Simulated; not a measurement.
A zone-centre phonon calculation by perturbation theory of a 6-atom cell of SiO2 built on the rutile structure (relaxed group P4_2/mnm) with the program, at the level PBEsol. Cell and atoms come from a relaxation with PBEsol.

```yaml
crystal:
  lattice:
    - [4.1946340334, 0.0, 0.0]
    - [0.0, 4.1946340334, 0.0]
    - [0.0, 0.0, 2.6784525727]
  atoms:
    - { symbol: Si, position: [0.5, 0.5, 0.5] }
    - { symbol: Si, position: [0.0, 0.0, 0.0] }
    - { symbol: O, position: [0.1939384379, 0.8060615621, 0.5] }
    - { symbol: O, position: [0.8060615621, 0.1939384379, 0.5] }
    - { symbol: O, position: [0.3060615621, 0.3060615621, 0.0] }
    - { symbol: O, position: [0.6939384379, 0.6939384379, 0.0] }
kpoints:
  mp_grid: { grid: [6, 6, 8] }
hamiltonian:
  xc: pbesol
scf:
  occupations: { method: fixed }
phonons:
  method: dfpt
  dielectric: true
  qpoints: [[0, 0, 0]]
  rigid_motions: translations
```

In the abridged output below, numbers in square brackets stand for lines, or ends of lines, that were taken out.
```
Functional definition: PBEsol
Crystal: 6 atoms, lattice volume = 47.127 Å³
[1]
Bands: 22, of which v1, the nominal top of the filled ones, is band 16 counted from 1 (15 counted from 0)
Symmetry: 16 space group operations
k-points: 148 of 288 (irreducible under 1 space group operation, time reversal used)
Free energy (F): -3492.820063 eV
Fermi energy:    10.317663 eV
--- Per-component energies (eV) ---
  E_band       = 58.887746
  E_kinetic    = 810.852337
  E_local      = -1221.441325
  E_nonlocal   = 237.796556
  E_hartree    = 430.406751
  E_xc         = -407.243160
  E_vxc        = -476.856958
  E_paw        = -1610.949789
  E_vpaw       = -152.286481
  E_ewald      = -1732.455871
  E_core_change = 0.204273
--- Phonons (Γ-DFPT): 4 representative perturbations + reference ---
  Γ frequencies (cm⁻¹): 0.00 0.00 0.00 216.32 374.87 448.00 448.00 560.72 560.72 571.18 571.18 575.13 644.24 736.56 740.84 808.82 808.82 924.46
  ε∞ (high-frequency dielectric tensor):
[2]
  ε⁰ (static dielectric tensor: ions relaxed, cell fixed):
       11.805560     0.000000     0.000000
        0.000000    11.805560     0.000000
        0.000000     0.000000     9.212082
  ε⁰ − ε∞ (ionic part):
[3]
  Born effective charges Z* (e; rows j = field, columns β = displacement):
    site 0:
[4]
    site 1:
[5]
    site 2:
[6]
    site 3:
[7]
    site 4:
[8]
    site 5:
[9]
  ε∞ is read to err by 8.8e-3, Z* by 1.5e-2 e
  optical modes at Γ without the LO–TO term, one row a degenerate level:
      ω (cm⁻¹)  modes    IR ((D/Å)²/amu)
        216.32      1             0.0000
        374.87      1             0.0000
        448.00      2            61.1732
        560.72      2             8.6604
        571.18      2             0.0000
        575.13      1             0.0000
        644.24      1            51.4357
        736.56      1             0.0000
        740.84      1             0.0000
        808.82      2            24.8222
        924.46      1             0.0000
  optical modes at Γ + LO–TO along q̂ = [1.0000, 0.0000, 0.0000]:
      ω (cm⁻¹)  modes    IR ((D/Å)²/amu)
        216.32      1             0.0000
        374.87      1             0.0000
        448.00      1            30.5866
        542.58      1             0.3986
        560.72      1             4.3302
        571.18      2             0.0000
        575.13      1             0.0000
        644.24      1            51.4357
        684.29      1             5.9142
        736.56      1             0.0000
        740.84      1             0.0000
        808.82      1            12.4111
        924.46      1             0.0000
       1015.75      1            41.0152
  optical modes at Γ + LO–TO along q̂ = [0.0000, 1.0000, 0.0000]: as above
  optical modes at Γ + LO–TO along q̂ = [0.0000, 0.0000, 1.0000]:
      ω (cm⁻¹)  modes    IR ((D/Å)²/amu)
        216.32      1             0.0000
        374.87      1             0.0000
        448.00      2            61.1732
        560.72      2             8.6604
        571.18      2             0.0000
        575.13      1             0.0000
        736.56      1             0.0000
        740.84      1             0.0000
        808.82      2            24.8222
        924.46      1             0.0000
       1030.07      1            51.4357
```

**Question.** Fill in the blanks. They hold the Born charges, ε∞ (with the ionic part, where printed), cutoff and plane waves at Γ.

**Answer.**
```
[1]
Basis set: ecut = 420 eV, 917 PW (Γ)
[2]
        3.426502     0.000000     0.000000
        0.000000     3.426502     0.000000
        0.000000     0.000000     3.603483
[3]
        8.379058     0.000000     0.000000
        0.000000     8.379058     0.000000
        0.000000     0.000000     5.608599
[4]
         3.82120   -0.38486    0.00000
        -0.38486    3.82120    0.00000
         0.00000    0.00000    4.08328
[5]
         3.82120    0.38486    0.00000
         0.38486    3.82120    0.00000
         0.00000    0.00000    4.08328
[6]
        -1.91060    0.59466    0.00000
         0.59466   -1.91060    0.00000
         0.00000    0.00000   -2.04164
[7]
        -1.91060    0.59466    0.00000
         0.59466   -1.91060    0.00000
         0.00000    0.00000   -2.04164
[8]
        -1.91060   -0.59466    0.00000
        -0.59466   -1.91060    0.00000
         0.00000    0.00000   -2.04164
[9]
        -1.91060   -0.59466    0.00000
        -0.59466   -1.91060    0.00000
         0.00000    0.00000   -2.04164
```

All optical modes at Γ are real, from 216 to 924 cm⁻¹ without the longitudinal term; this says nothing of other wave vectors. With the long-range field the highest mode reaches 1030 cm⁻¹. The electronic dielectric tensor ε∞ is 3.43 along x and y, 3.60 along z. With the ions relaxed, ε⁰ is 11.8 along x and y, 9.2 along z. Born charges, averaged over directions: Si +3.91, O -1.95 e. The program notes that the ground state's band table doesn't vouch for all the bands that the response reads.

Wall time 13 s on 1 × NVIDIA H100 80GB HBM3 with 2 threads of AMD EPYC 7R13 Processor (Zen 3), with other jobs on the host, load about 3.4 per core; peak host memory 1.7 GiB.

The values are computed, spin-unpolarised, and not measurements.
